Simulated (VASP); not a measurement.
# Settings for BaTiO₃: band structure

BaTiO₃, P4mm (no. 99), 5 atoms in the cell. PBEsol; PAW potentials Ba_sv, Ti_sv, O (PBE set). VASP 6.6.1.

Wanted: band energies at the path's corners within 0.02 eV; gap on the path within 0.01 eV.

What the run is for: bands; Route: KPOINTS_OPT.

Band energies at the path's corners: the two highest filled and two next bands alone, counted from the valence top.

POSCAR:
```
BaTiO3
1.0
    3.9998000000      0.0000000000      0.0000000000
    0.0000000000      3.9998000000      0.0000000000
    0.0000000000      0.0000000000      4.0180000000
Ba Ti O
1 1 3
Direct
    0.0000000000      0.0000000000      0.0000000000
    0.5000000000      0.5000000000      0.4900000000
    0.0000000000      0.5000000000      0.5170000000
    0.5000000000      0.0000000000      0.5170000000
    0.5000000000      0.5000000000      0.0190000000
```

The series start from Plane-wave cutoff (eV): 460; k-point mesh: 5 × 5 × 5; k points a path segment: 12; Precision mode (PREC): Accurate; Bands in all (NBANDS): 35; Aspherical gradient terms in the spheres (LASPH): yes. Each series keeps the choices made before it, and each single choice may use up half of a tolerance.

## Plane-wave cutoff (eV)

| Plane-wave cutoff (eV) | Band energies at the path's corners, largest deviation (eV) | Gap on the path (eV) | Time (s) |
|---|---|---|---|
| 320 | 0.044 | 1.726 | 63 |
| 400 | 0.014 | 1.722 | 137 |
| 460 | 0.001 | 1.725 | 159 |
| 520 | 0.001 | 1.724 | 184 |
| 640 (reference) | 0.000 | 1.725 | 221 |

Chosen: 460, the loosest value from which every tighter one stays within half of the tolerance.

## k-point mesh

| k-point mesh | Band energies at the path's corners, largest deviation (eV) | Gap on the path (eV) |
|---|---|---|
| 2 × 2 × 2 | 0.281 | 1.456 |
| 3 × 3 × 3 | 0.053 | 1.675 |
| 4 × 4 × 4 | 0.009 | 1.717 |
| 5 × 5 × 5 | 0.002 | 1.725 |
| 6 × 6 × 6 | 0.000 | 1.726 |
| 7 × 7 × 7 | 0.000 | 1.726 |
| 9 × 9 × 9 (reference) | 0.000 | 1.726 |

Chosen: 5 × 5 × 5.

## k points a path segment

| k points a path segment | Band energies at the path's corners, largest deviation (eV) | Gap on the path (eV) |
|---|---|---|
| 5 | 0.000 | 1.725 |
| 8 | 0.000 | 1.725 |
| 12 | 0.000 | 1.725 |
| 20 | 0.000 | 1.725 |
| 32 (reference) | 0.000 | 1.725 |

Chosen: 5.

## Precision mode (PREC)

| Precision mode (PREC) | Band energies at the path's corners, largest deviation (eV) | Gap on the path (eV) | Time (s) |
|---|---|---|---|
| SingleN | 0.002 | 1.726 | 35 |
| Normal | 0.000 | 1.725 | 34 |
| Accurate (reference) | 0.000 | 1.725 | 60 |

Chosen: SingleN.

## Bands in all (NBANDS)

| Bands in all (NBANDS) | Band energies at the path's corners, largest deviation (eV) | Gap on the path (eV) | Time (s) |
|---|---|---|---|
| 22 | 0.006 | 1.726 | 23 |
| 23 | 0.001 | 1.725 | 23 |
| 24 | 0.001 | 1.726 | 26 |
| 26 | 0.000 | 1.726 | 27 |
| 35 | 0.000 | 1.726 | 35 |
| 45 (reference) | 0.000 | 1.726 | 47 |

Chosen: 22.

## Aspherical gradient terms in the spheres (LASPH)

| Aspherical gradient terms in the spheres (LASPH) | Band energies at the path's corners, largest deviation (eV) | Gap on the path (eV) | Time (s) |
|---|---|---|---|
| yes | 0.000 | 1.726 | 23 |
| no | 0.002 | 1.724 | 22 |

Chosen: yes; no other choice that stays within half of the tolerance saves 30 % of the time.

## All choices together

| Input | Band energies at the path's corners, largest deviation (eV) | Gap on the path (eV) |
|---|---|---|
| the program's defaults (naive) | 0.014 | 1.716 |
| chosen settings | 0.006 | 1.726 |
| reference settings throughout | 0.000 | 1.726 |

The tolerance is met.

## The input

INCAR:
```
SYSTEM = BaTiO3
GGA = PS ; ISMEAR = 0
SIGMA = 0.03 ; LWAVE = .FALSE.
LCHARG = .FALSE. ; NBANDS = 22
PREC = SingleN ; LASPH = .TRUE.
LREAL = .FALSE. ; ALGO = Normal
EDIFF = 1E-6 ; NELM = 120
GGA_COMPAT = .FALSE. ; ENCUT = 460
EFERMI = MIDGAP ; LMAXMIX = 4
```

KPOINTS:
```
Automatic mesh
0
Gamma
  5 5 5
  0 0 0
```

KPOINTS_OPT:
```
path GXMGZRAZ,XR,MA
5
line-mode
reciprocal
 0.0000000000  0.0000000000  0.0000000000  G
 0.0000000000  0.5000000000  0.0000000000  X

 0.0000000000  0.5000000000  0.0000000000  X
 0.5000000000  0.5000000000  0.0000000000  M

 0.5000000000  0.5000000000  0.0000000000  M
 0.0000000000  0.0000000000  0.0000000000  G

 0.0000000000  0.0000000000  0.0000000000  G
 0.0000000000  0.0000000000  0.5000000000  Z

 0.0000000000  0.0000000000  0.5000000000  Z
 0.0000000000  0.5000000000  0.5000000000  R

 0.0000000000  0.5000000000  0.5000000000  R
 0.5000000000  0.5000000000  0.5000000000  A

 0.5000000000  0.5000000000  0.5000000000  A
 0.0000000000  0.0000000000  0.5000000000  Z

 0.0000000000  0.5000000000  0.0000000000  X
 0.0000000000  0.5000000000  0.5000000000  R

 0.5000000000  0.5000000000  0.0000000000  M
 0.5000000000  0.5000000000  0.5000000000  A
```

Commands:
```
cat potpaw_PBE.64/Ba_sv/POTCAR potpaw_PBE.64/Ti_sv/POTCAR potpaw_PBE.64/O/POTCAR > POTCAR
mpirun -np 1 vasp_std > vasp.out
```

Limits: PBEsol gaps are mostly well below measured ones; spin-orbit coupling is off, though it shifts bands of the heavy elements by a tenth of an eV or more; 5 points a segment give these numbers, but are too few to draw the bands.

The chosen input took VASP 6.6.1 23 s on 1 core (Intel Xeon Platinum 8375C @ 2.90GHz (Ice Lake)), a shared host.

## An input that fails: tetrahedra on too few k points

VASP's message: IBZKPT: tetrahedron method fails for NKPT<4. NKPT = 1.

k mesh: 5 × 5 × 5 becomes 1 × 1 × 1.

Changes against the starting input:
```
- ISMEAR = 0
- NELM = 120
+ ISMEAR = -5
+ NELM = 94
```
